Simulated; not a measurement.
The calculation used DFT PBE, scalar-relativistic, plane waves, PAW. All cells share a 420 eV cutoff and Γ-centred k meshes spaced about 0.3 Å⁻¹ or finer (0.25 for metals, 2π included). No spin polarisation in the final relaxations.

These are static total energies at zero pressure. All come from trial cells, and lower structures may exist.

Problem. Which of these relaxed structures of In3Te5 is the lowest in energy?
A.

Space group P-62m (No. 189). a = 8.188 Å, b = 8.188 Å, c = 4.532 Å, α = 90.00°, β = 90.00°, γ = 120.00°
```csv
atom,site,symmetry,x,y,z
In,3g,m2m,0.6005,0.0000,0.5000
Te,3f,m2m,0.2097,0.0000,0.0000
Te,2c,-6..,0.3333,0.6667,0.0000
```

B.

Space group Pm-3m (No. 221). a = 6.325 Å, b = 6.325 Å, c = 6.325 Å, α = 90.00°, β = 90.00°, γ = 90.00°
```json
{"atom": "In", "site": "3d", "symmetry": "4/mm.m", "x": "0.5000", "y": "0.0000", "z": "0.0000"}
{"atom": "Te", "site": "3c", "symmetry": "4/mm.m", "x": "0.0000", "y": "0.5000", "z": "0.5000"}
{"atom": "Te", "site": "1a", "symmetry": "m-3m", "x": "0.0000", "y": "0.0000", "z": "0.0000"}
{"atom": "Te", "site": "1b", "symmetry": "m-3m", "x": "0.5000", "y": "0.5000", "z": "0.5000"}
```

Solution. B. It has space group Pm-3m (No. 221); the next, A, with space group P-62m (No. 189), lies 148 meV/atom higher. Counting Te atoms around In (those within 1.25 times the shortest such distance or 1.15 times the sum of covalent radii; the shortest distance is added where it exceeds 1.18 times the sum of covalent radii), the lowest has In 6 and the next has In 10 from 3.4 Å. The next holds Te–Te units of three or more atoms (shortest 2.97 Å); in the lowest the shortest Te–Te distance is 3.16 Å, near bonding range too.

These runs have no spin–orbit coupling, which can matter for Te. In Pm-3m, P-62m an odd number of electrons in the primitive cell allows no gap without spin; a larger cell or a magnetic state could open one. A magnetic state wasn't ruled out in cells without spin, among them Pm-3m, P-62m. Cells relaxed within their symmetry can be saddle points. Some types were kept out of the candidates beforehand, so the set may lack a known form.

Cost: 4 of the runs behind this (PBE cell relaxation; inputs of 8 atoms) took 12 s to 10 min of wall time each, on one thread of Arm Neoverse V1. Launch command: `dft run input.yaml --threads 1 --pin off --max-ram 2560MiB --backend cpu --events-out ev --progress --plain --runs-dir out`. The hosts were shared, and the program was a development build.
